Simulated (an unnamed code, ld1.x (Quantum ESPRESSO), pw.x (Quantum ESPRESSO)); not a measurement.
## Equation-of-state test of one TM potential (caesium)

ld1.x (Quantum ESPRESSO) 7.5 input, shortened:

```
&input
   title='Cs', zed=55., rel=1, dft='PBE', iswitch=3,
   config='[Xe] 5d0 6s1 6p0'
 /
 &inputp
   pseudotype=2, tm=.true., lloc=2,
   nlcc=.false.
 /
3
6S  1  0   1.00   0.00  3.30  3.30  0.0
5P  2  1   6.00   0.00  2.65  2.65  0.0
5D  3  2   0.00   0.00  4.20  4.20  0.0
 &test
   configts(1)='5p6 5d0 6s1 6p0'
 /
```

Atomic tests: cutoffs needed: 15 Ry and 21 Ry (the cutoffs (Ry, on a coarse ladder) from which the occupation-weighted sum of valence levels, in a spherical-Bessel basis at the reference potential, stays within 10 and 1 mRy of its value at 400 Ry); ghost test: ghost state, extra bound levels that the all-electron valence spectrum of the same l lacks: s at -6.8 eV; a true bound ghost makes a file unfit for plane-wave use (spherical-Bessel basis up to 400 Ry, 20 bohr box); configuration tests: 1 of 6 tests not solved or not reliable.

Crystal test: sc Cs in pw.x 7.5, no spin, 8³ k-points, Fermi–Dirac smearing 0.01 Ry, cutoffs 35/140 Ry. The reference is all-electron LAPW (unnamed code) with the same functional, mesh and smearing; V0 and B0 come from Birch–Murnaghan fits to the pressures at five volumes. Errors are pseudo minus all-electron; Δ is the rms difference of the E(V) curves that follow from these fits, minima aligned, over ±6 % about the mean V0. Mesh and smearing are coarse, so the numbers serve the comparison and aren't converged zero-temperature values; the lattice is a test structure that the element need not adopt.

| V (Å³/atom) | P all-electron (GPa) | P pseudo (GPa) |
| --- | --- | --- |
| 121.191 | 0.08 | -0.07 |
| 124.380 | 0.04 | -0.08 |
| 127.569 | -0.00 | -0.09 |
| 130.758 | -0.03 | -0.10 |
| 133.947 | -0.06 | -0.10 |

All-electron: a0 = 5.034 Å (V0 = 127.56 Å³/atom), B0 = 1.4 GPa.

Pseudopotential: mean pressure error (GPa): -0.09. The pressure does not cross zero within the volumes sampled, so no fit is given. This is a poor potential for the solid. Note: ghost state, extra bound levels that the all-electron valence spectrum of the same l lacks: s at -6.8 eV. A true bound ghost makes a file unfit for plane-wave use. Atomic configuration tests: 1 of 6 tests not solved or not reliable.

At the middle volume, how do free energy and pressure move when the wave cutoff is lowered (ecutrho kept at four times it)?

```tsv
cutoff (Ry)	shift of F (meV/atom)	shift of P (GPa)
16	+62.5	-0.31
21	+20.5	-0.01
28	+9.7	-0.04
```

Input at the middle volume:

```
&control
  calculation='scf', prefix='x', pseudo_dir='./', outdir='./tmp', tstress=.true., disk_io='low'
/
&system
  ibrav=0, nat=1, ntyp=1, ecutwfc=35, ecutrho=140, nbnd=11,
  occupations='smearing', smearing='fd', degauss=0.01
/
&electrons
  conv_thr=1e-09, mixing_beta=0.4, electron_maxstep=70
/
ATOMIC_SPECIES
Cs 1.0 Cs.UPF
CELL_PARAMETERS angstrom
  5.03402132 0.00000000 0.00000000
  0.00000000 5.03402132 0.00000000
  0.00000000 0.00000000 5.03402132
ATOMIC_POSITIONS crystal
Cs 0.0000 0.0000 0.0000
K_POINTS automatic
8 8 8 0 0 0
```

```bash
pw.x < Cs.scf.in > Cs.scf.out
```

Lines of the output:

```
Message from routine setup:
     using ibrav=0 with symmetry is DISCOURAGED, use correct ibrav instead
     lattice parameter (alat)  =       9.5129  a.u.
     unit-cell volume          =     860.8783 (a.u.)^3
     number of electrons       =         7.00
     number of Kohn-Sham states=           11
     kinetic-energy cutoff     =      35.0000  Ry
     charge density cutoff     =     140.0000  Ry
     scf convergence threshold =      1.0E-09
     Exchange-correlation= PBE
     number of k points=    35  Fermi-Dirac smearing, width (Ry)=  0.0100
     iteration #  1     ecut=    35.00 Ry     beta= 0.40
     total energy              =     -23.13993696 Ry
     estimated scf accuracy    <       0.47723026 Ry
     iteration #  2     ecut=    35.00 Ry     beta= 0.40
     total energy              =     -23.20341485 Ry
     estimated scf accuracy    <       0.02521904 Ry
     iteration #  3     ecut=    35.00 Ry     beta= 0.40
     total energy              =     -23.20335551 Ry
     estimated scf accuracy    <       0.02128080 Ry
     iteration #  4     ecut=    35.00 Ry     beta= 0.40
     total energy              =     -23.16739963 Ry
     estimated scf accuracy    <       0.33943862 Ry
     iteration #  5     ecut=    35.00 Ry     beta= 0.40
     total energy              =     -23.21295111 Ry
     estimated scf accuracy    <       0.00507772 Ry
     iteration #  6     ecut=    35.00 Ry     beta= 0.40
     total energy              =     -23.21283275 Ry
     estimated scf accuracy    <       0.00143440 Ry
     iteration #  7     ecut=    35.00 Ry     beta= 0.40
     total energy              =     -23.21289187 Ry
     estimated scf accuracy    <       0.00010684 Ry
     iteration #  8     ecut=    35.00 Ry     beta= 0.40
     total energy              =     -23.21290688 Ry
     estimated scf accuracy    <       0.00000226 Ry
     iteration #  9     ecut=    35.00 Ry     beta= 0.40
     total energy              =     -23.21290730 Ry
     estimated scf accuracy    <       0.00000024 Ry
     iteration # 10     ecut=    35.00 Ry     beta= 0.40
     total energy              =     -23.21290733 Ry
     estimated scf accuracy    <       0.00000021 Ry
     iteration # 11     ecut=    35.00 Ry     beta= 0.40
     total energy              =     -23.21290737 Ry
     estimated scf accuracy    <       0.00000011 Ry
     iteration # 12     ecut=    35.00 Ry     beta= 0.40
     total energy              =     -23.21290740 Ry
     estimated scf accuracy    <       0.00000002 Ry
     iteration # 13     ecut=    35.00 Ry     beta= 0.40
     total energy              =     -23.21290739 Ry
     estimated scf accuracy    <       0.00000005 Ry
     iteration # 14     ecut=    35.00 Ry     beta= 0.40
     the Fermi energy is     0.6835 ev
!    total energy              =     -23.21290739 Ry
     estimated scf accuracy    <          1.1E-12 Ry
     smearing contrib. (-TS)   =      -0.00988095 Ry
     The total energy is F=E-TS. E is the sum of the following terms:
     one-electron contribution =     -10.90768570 Ry
     hartree contribution      =       6.76493988 Ry
     xc contribution           =      -4.44567711 Ry
     ewald contribution        =     -14.61460352 Ry
     convergence has been achieved in  14 iterations
          total   stress  (Ry/bohr**3)                   (kbar)     P=       -0.88
```

The 8 pw.x runs together took about 3.2 min on one core of a shared server CPU.
